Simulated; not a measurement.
Cd started on a Si site in α-quartz SiO2, 72 atoms, charge 0

All numbers come from an electronic-structure code (PAW, plane waves, no spin–orbit coupling) at the single k point (¼, ¼, ¼) without its symmetry partners. The atoms were relaxed with PBEsol in a fixed cell; other functionals are single points on those atoms unless said otherwise. The valence top and gap of the host come from its small cell on a dense mesh, with the band extrema sought between the mesh points, lined up by the mean potential, PBEsol gap 5.72 eV, HSE06 (atoms relaxed with HSE06) gap 7.67 eV.

Cell: a = 9.902 Å, b = 9.902 Å, c = 10.886 Å, α = 90.00°, β = 90.00°, γ = 120.00°.

Nearest atoms after relaxation, from the placed atom (for vacancies from the middle of the vacant sites): O at 2.04 Å, O at 2.04 Å, O at 2.04 Å, O at 2.04 Å, Si at 3.19 Å, Si at 3.20 Å, Si at 3.30 Å, Si at 3.30 Å.

Chemical potentials μ are those of reference phases of the elements at zero temperature by the same functional (the usual solids, diamond for C, grey Sn, and the molecules H2, N2, O2, F2, Cl2, Br2 and S8).

```
functional  E(defect) − E(host) − Σ nμ + q·E_VBM (eV)  monopole (eV)  alignment (eV)  formation energy at E_F = VBM (eV)  moment (μB)              wall time, shared host
    PBEsol                                      10.76           0.00            0.00                               10.76          2.0  8.2 s on NVIDIA GB200 (relaxation)
```

Question: Estimate the formation energy and moment that HSE06 (atoms relaxed with HSE06) gives on these atoms.

Answer: 11.86 eV at E_F = VBM, moment 2.0 μB.

HSE06 (atoms relaxed with HSE06) one-electron levels near the gap (the ten most localised at most), from the host's valence top:

| level (eV) | spin | filling | atoms sharing it | element of the atom with most weight |
| --- | --- | --- | --- | --- |
| 0.42 | up | 1.00 | 6.7 | O |
| 0.46 | down | 1.00 | 6.3 | O |
| 0.48 | up | 1.00 | 5.7 | O |
| 0.50 | down | 1.00 | 5.8 | O |
| 1.02 | up | 1.00 | 4.2 | O |
| 1.08 | down | 1.00 | 4.4 | O |
| 1.10 | up | 1.00 | 3.8 | O |
| 1.13 | down | 1.00 | 3.8 | O |
| 2.64 | down | 0.00 | 2.9 | O |
| 2.68 | down | 0.00 | 3.1 | O |

PBEsol tends to spread a hole over several anions where a hybrid would trap it on one, and single points on PBEsol atoms lack that distortion.

All elements are taken at their own reference at once; growth conditions shift these energies, within the limits that competing phases set.

One k point and a cell of this size can leave errors of several tenths of an eV in such numbers.
